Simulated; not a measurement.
# La5N2 under compression: one row to predict

The cell was found from a proposed guess, not taken from experiment.

Computed with an electronic-structure code, DFT PBE, scalar-relativistic, plane waves, PAW. The final run on the 7-atom cell used 420 eV, a Γ-centred 12×12×2 mesh, 0.10 eV smearing and no spin polarisation.

```yaml
crystal:
  lattice:
    - [3.72156, 0.00000, 0.00000]
    - [-1.86078, 3.22297, 0.00000]
    - [0.00000, 0.00000, 15.98907]
  atoms:
    - { symbol: La, position: [0.00000, 0.00000, 0.00000] }
    - { symbol: La, position: [0.66667, 0.33333, 0.81720] }
    - { symbol: La, position: [0.33333, 0.66667, 0.18280] }
    - { symbol: La, position: [0.66667, 0.33333, 0.40914] }
    - { symbol: La, position: [0.33333, 0.66667, 0.59086] }
    - { symbol: N, position: [0.66667, 0.33333, 0.10398] }
    - { symbol: N, position: [0.33333, 0.66667, 0.89602] }
```

The cell was set to several volumes, with shape and atoms relaxed at each where symmetry leaves them free. Pressure is positive in compression, and energies count from the lowest row. No row has a gap on its mesh.

| row | V (Å³/atom) | P (GPa) | ΔE (meV/atom) |
| --- | --- | --- | --- |
| 1 | 24.110 | 6.23 | 58.8 |
| 2 | 24.931 | ? | ? |
| 3 | 25.753 | 2.68 | 13.8 |
| 4 | 26.575 | 1.29 | 3.5 |
| 5 | 27.397 | 0.02 | 0.0 |
| 6 | 28.219 | -1.09 | 2.6 |
| 7 | 29.041 | -2.06 | 10.8 |
| 8 | 30.137 | -3.13 | 28.8 |

Question: Find B = −V·ΔP/ΔV from rows 4 and 6 and from rows 1 and 3, and from the two its slope B′ and its value B0 at zero pressure.

Answer: Rows 4 and 6 give −(26.575 + 28.219)/2 × (-1.09 − (1.29))/(28.219 − 26.575) = 39.7 GPa at a mean pressure of 0.10 GPa. Rows 1 and 3 give −(24.110 + 25.753)/2 × (2.68 − (6.23))/(25.753 − 24.110) = 53.9 GPa at a mean pressure of 4.46 GPa. So B′ = (53.9 − 39.7)/(4.46 − (0.10)) = 3.26 and B0 = 39.7 − 3.26 × (0.10) = 39.4 GPa. A third-order Birch–Murnaghan fit to all the energies gives B0 = 39.4 GPa and B′ = 3.1.

Question: Estimate the pressure and energy of row 2.

Answer: From row 5, V0 = 27.397 × (1 + (0.02)/39.4) = 27.411 Å³/atom. Murnaghan's form P = (B0/B′)·[(V0/V)^B′ − 1] gives (39.4/3.26) × [(27.411/24.931)^3.26 − 1] = 4.38 GPa; the computed pressure is 4.33 GPa, so the estimate is off by +0.05 GPa. The work of compression from row 3, with the mean of the two pressures, gives ΔE = 13.8 + (4.38 + 2.68)/2 × (25.753 − 24.931)/160.2 × 1000 = 31.9 meV/atom (1 eV/Å³ = 160.2 GPa); the computed value is 31.7 meV/atom.

An odd number of electrons in the primitive cell allows no gap without spin; a larger cell or a magnetic state could open one. The cell is a metal run without spin; a magnetic state may lie lower. All volumes keep the k mesh of the relaxed cell. A later test with randomly moved atoms came back to the same energy, though modes that don't fit the test's cell weren't probed.

Wall times with 7 atoms in the input, where recorded: PBE cell relaxation (2 runs), 60 s to 2.6 min each; PBE fixed-volume relaxation (7 runs), 2.5 to 3.9 min each. They ran on one thread of Intel Xeon Platinum 8259CL (Skylake/Cascade Lake). Launch command: `dft run input.yaml --threads 1 --pin off --max-ram 2560MiB --backend cpu --events-out ev --progress --plain --runs-dir out`. Each time covers all that its run computed. The hosts were shared with other jobs. The program was a development build.
